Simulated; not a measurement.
An ordered 4-atom cell of KYO₂ on the rocksalt lattice (R-3m), relaxed with r2SCAN, was run under altered settings. All numbers are computed, without spin polarisation but where a row says otherwise.

```xyz
4
Lattice="1.7282 0.9978 6.1939 -1.7282 0.9978 6.1939 0.0000 -1.9955 6.1939" Properties=species:S:1:pos:R:3 pbc="T T T"
K     1.7282    0.9978    6.1939
Y     0.0000    0.0000    9.2908
O     0.0000    0.0000    4.2505
O     0.0000    0.0000   14.3310
```

The base run's other keys:
```yaml
kpoints:
  mp_grid: { grid: [4, 4, 4] }
hamiltonian:
  xc: hse06
scf:
  occupations: { method: fixed }
  n_extra_bands: 5
```

It takes 13 iterations with 1245 plane waves at 420 eV and 13 k points, and leaves a mean stress of -0.33 GPa. The gap over this mesh is 5.620 eV.

Outcomes, with energy and stress as changes against the base:
```csv
setting,outcome,ΔF (meV/atom),Δ mean stress (GPa),gap on the mesh (eV),iterations
hamiltonian.xc: r2scan50 (cutoff then 500 eV),converged,–,-2.5,8.906,20
"PBE hybrid, exx coeff 0.4, omega 0.5 1/Å",converged,–,-0.9,5.515,15
scf.occupations: methfessel_paxton 0.2,converged,0.0,0.0,5.620,12
scf.occupations: tetrahedron,refused,–,–,–,–
```
A dash marks a value that wasn't obtained or can't be compared. Stress is positive in compression.

- hamiltonian.xc: r2scan50. The cutoff follows the functional, from 420 to 500 eV. The mean stress moves by -2.5 GPa and the gap on the mesh by +3.285 eV (to 8.906). It's another functional on the same cell, so totals aren't comparable.
- PBE hybrid, exx coeff 0.4, omega 0.5 1/Å. That is 40 % exact exchange, screened with ω = 0.5 1/Å, against HSE06's 25 % screened at 0.208 1/Å. The mean stress moves by -0.9 GPa and the gap on the mesh by -0.105 eV (to 5.515). Totals of different functionals aren't comparable.
- scf.occupations: tetrahedron. The input is refused before any iteration. Error: 2 input errors — fix all and re-run

Within 1 meV an atom, 0.1 GPa and 0.005 eV of the base stay: scf.occupations: methfessel_paxton 0.2.

The program warns that its thresholds are loose for a hybrid's stress.

The meshes of the hybrids are coarse, so their gaps aren't converged to the digits shown.

Time and hardware: 4 of the runs behind this (inputs of 4 atoms) took 10 to 19 s of wall time each, on 4 threads (processor not recorded). Of these: HSE06 single point, 11 s. Launch command: `dft run input.yaml --threads 4 --pin off --max-ram 3686MiB --backend cpu --events-out ev --progress --plain --runs-dir out`. The program was a development build.
